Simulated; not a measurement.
An input:

```yaml
crystal:
  lattice:
    - [0.0, 2.0266736658, 2.0266736658]
    - [2.0266736658, 0.0, 2.0266736658]
    - [2.0266736658, 2.0266736658, 0.0]
  atoms:
    - { symbol: Pt, position: [0.0, 0.0, 0.0] }
hamiltonian:
  xc: blyp
  pseudopotentials:
    kind: paw
    paw:
      Pt: "pseudopotentials/Pt.paw"
basis:
  ecutwfc: 420
  fft_grid_basis: typed
kpoints:
  mp_grid: { grid: [22, 22, 22], shift: [0, 0, 0] }
magnetization:
  spin_polarized: false
scf:
  occupations: { method: fermi_dirac, width: 0.1 }
```

Terminal output

```
Engine: dft, x86_64-unknown-linux-gnu
Pseudopotentials: kind: paw
Pseudopotential: Pt, paw, valence charge 18, recommended cutoff 420 eV (normal) 
Functional definition: BLYP
  parameter beta = 0.0042
  parameter a = 0.04918
  parameter b = 0.132
  parameter c = 0.2533
  parameter d = 0.349
  exchange = b88_x(beta = beta)
  correlation = lyp_c(a = a, b = b, c = c, d = d)
Crystal: 1 atoms, lattice volume = 16.649 Å³
Basis set: ecut = 420 eV, 331 PW (Γ), exchange–correlation on 40×40×40 points (8 copies of the dense FFT grid, shifted against one another)
Bands: 13, of which v1, the nominal top of the filled ones, is band 9 counted from 1 (8 counted from 0)
Symmetry: 48 space group operations
Space group: Fm-3m (ITA 225), of the structure as read, at distance tolerance 2.6e-5 Å
k-points: 328 of 10648
Non-local potential: Pt, projectors of the file, l = 0: 3, l = 1: 2, l = 2: 2, l = 3: 1
PAW form: soft (Blöchl's): semilocal exchange-correlation on the pseudo side does not see the compensation charge
PAW frozen core: Pt, regenerated for the run's functional, and the local potential with it (the file was generated under x = pbe(κ = 0.804, μ = 0.2195149727645171), c = pbe(β = 0.06672455060314922))
PAW one-centre angular grid: Pt, 590 points (default); XC on 64 Gauss nodes
Initial density: superposition of atomic densities (neutral atoms: chi_scale 0, normalization atom), corrected by the library's trained network
Initial wavefunctions: pseudopotential atomic-orbital guess
Functional: x = b88, c = lyp
SCF iter   1: F=—  HF=-12549.091557 eV  |F-HF|=—  |Δ(HF+E_count)|=         —  Δρ=1.05e-2  dr2=1.91e-2  ethr=1.77e-3  ⟨swp⟩=5.0  Hψ=23486  notcnv=0
SCF iter   2: F=—  HF=-12549.088372 eV  |F-HF|=—  |Δ(HF+E_count)|=   3.19e-3  Δρ=5.24e-3  dr2=4.15e-3  ethr=1.06e-4  ⟨swp⟩=1.0  Hψ=6888  notcnv=0
SCF iter   3: F=—  HF=-12549.087903 eV  |F-HF|=—  |Δ(HF+E_count)|=   4.70e-4  Δρ=8.98e-4  dr2=7.54e-5  ethr=2.30e-5  ⟨swp⟩=2.4  Hψ=5656  notcnv=0
SCF iter   4: F=—  HF=-12549.087942 eV  |F-HF|=—  |Δ(HF+E_count)|=   3.97e-5  Δρ=9.17e-5  dr2=1.22e-6  ethr=4.19e-7  ⟨swp⟩=2.1  Hψ=5765  notcnv=0
iter 5 did not close the SCF: its close was put off for the readings that it lacked (scf_convergence_deferred on its scf_iter line)
SCF iter   5: F=-12549.087942 eV  HF=-12549.087942 eV  |F-HF|=1.46e-9  |Δ(HF+E_count)|=   4.24e-8  Δρ=4.75e-6  dr2=1.20e-9  ethr=6.80e-9  ⟨swp⟩=2.2  Hψ=6262  notcnv=0
SCF iter   6: F=-12549.087942 eV  HF=-12549.087942 eV  |F-HF|=1.84e-10  |Δ(HF+E_count)|=   4.29e-9  Δρ=1.28e-6  dr2=2.44e-10  ethr=6.68e-12  ⟨swp⟩=1.0  Hψ=12666  notcnv=0
SCF 1 converged in 6 iterations: F = -12549.087942 eV  dr2 = 2.44e-10
SCF converged after 6 iterations
Free energy (F): -12549.087942 eV
Harris-Foulkes:  -12549.087942 eV  (|F-HF|=1.84e-10)
Internal energy: -12549.027598 eV  (E = F + TS)
E sigma→0 (E₀):  -12549.057770 eV
Entropy (-TS):   -0.060345 eV (-60.345 meV/atom)
Fermi energy:    20.973556 eV
--- Per-component energies (eV) ---
  E_band       = -163.225590
  E_kinetic    = 636.684528
  E_local      = -1593.989126  (includes V_loc(G=0)·N_el)
  E_nonlocal   = 198.570106
  E_hartree    = 589.408341
  E_xc         = -257.415744
  E_vxc        = -296.658228  (∫ρ·V_xc dr)
  E_paw        = -9483.790662  (= ΣΔE_a)
  E_vpaw       = -286.648995  (= ΣTr[D̂ρ^β])
  E_aug_tail   = 0.000198  (compensation charges beyond the density's cutoff)
  E_ewald      = -2638.634702
  E_core_change = 0.139463  (= ΣΔE_core)
  E_smearing   = -0.060345  (= −TS)
  E_closure    = 0.000000  (closes the sum)
  Σ components = -12549.087942   (vs F -12549.087942, Δ=0.00e0)
```

Run time: the run behind this took 3.5 s on one thread (processor not recorded). The program was a development build.
